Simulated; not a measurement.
Computed properties of ScAl3N4 (ordering on wurtzite)

All numbers come from a PAW code. These are computed values for a spin-unpolarised cell that may be hypothetical; none is a measurement.

The cell is an ordered 8-atom cell of ScAl3N4 on the wurtzite lattice (P3m1); cell and atoms were relaxed with r2SCAN. Space group P3m1 (No. 156), trigonal; a = 3.196 Å, c = 10.269 Å in the conventional setting, 11.36 Å³ an atom. Around Al lie 4 N at 1.90–1.93 Å; around Al lie 4 N at 1.88–1.92 Å; around Al lie 4 N at 1.90–1.92 Å; around Sc lie 4 N at 2.00–2.16 Å; around N lie 4 Al at 1.90–1.92 Å; around N lie 1 Al at 1.88 Å and 3 Sc at 2.00 Å; around N lie 3 Al at 1.93 Å and 1 Sc at 2.16 Å.

On this one geometry the levels give:
```csv
level,k mesh,gap (eV),kind,edges,least direct gap (eV)
PBE,12×12×4,3.04,indirect,K → H,3.05
r2SCAN,12×12×4,3.43,indirect,K → H,3.44
HSE06,6×6×2,4.30,indirect,K → H,4.31
PBE0,6×6×2,5.03,indirect,K → H,5.04
```
PBE: smearing of 0.02 eV; the others have fixed occupations.
Wave cutoffs: 420 eV, 500 eV (r2SCAN).

The HSE06 gap is indirect, 4.30 eV (K to H), below the direct gap of 4.31 eV at K. Least and direct gap differ so little that the kind isn't settled.

r2SCAN covers 31 % of the step from PBE to HSE06. Direct and least gap lie within 0.04 eV at some levels, so the kind of gap isn't settled.

r2SCAN (ground state on 9×9×2): The electronic dielectric tensor ε∞ is 4.88 along x and y, 4.83 along z. Born charges, averaged over directions: Al +2.54 to +2.73, Sc +3.07, N -3.02 to -2.64 e. The program notes that the ground state's band table doesn't vouch for all the bands that the response reads.

The meshes of the hybrids are coarse, so their gaps aren't converged to the digits shown.

Time and hardware: 7 timed runs behind this (inputs of 8 atoms) took 8.8 to 44 s of wall time each (median 26 s), on 2 threads of AMD EPYC 7R13 (Zen 3), plus one NVIDIA H100 GPU for 3 of the runs. For example: PBE band structure, 8.8 s on 2 threads; PBE0 single point, 22 s on one NVIDIA H100 GPU, with 2 threads; r2SCAN relaxation, 26 s on 2 threads; PBE relaxation, 29 s on 2 threads. The times give a sense of scale, and aren't a controlled comparison. The hosts were shared, so the times are rough. The program was a development build.
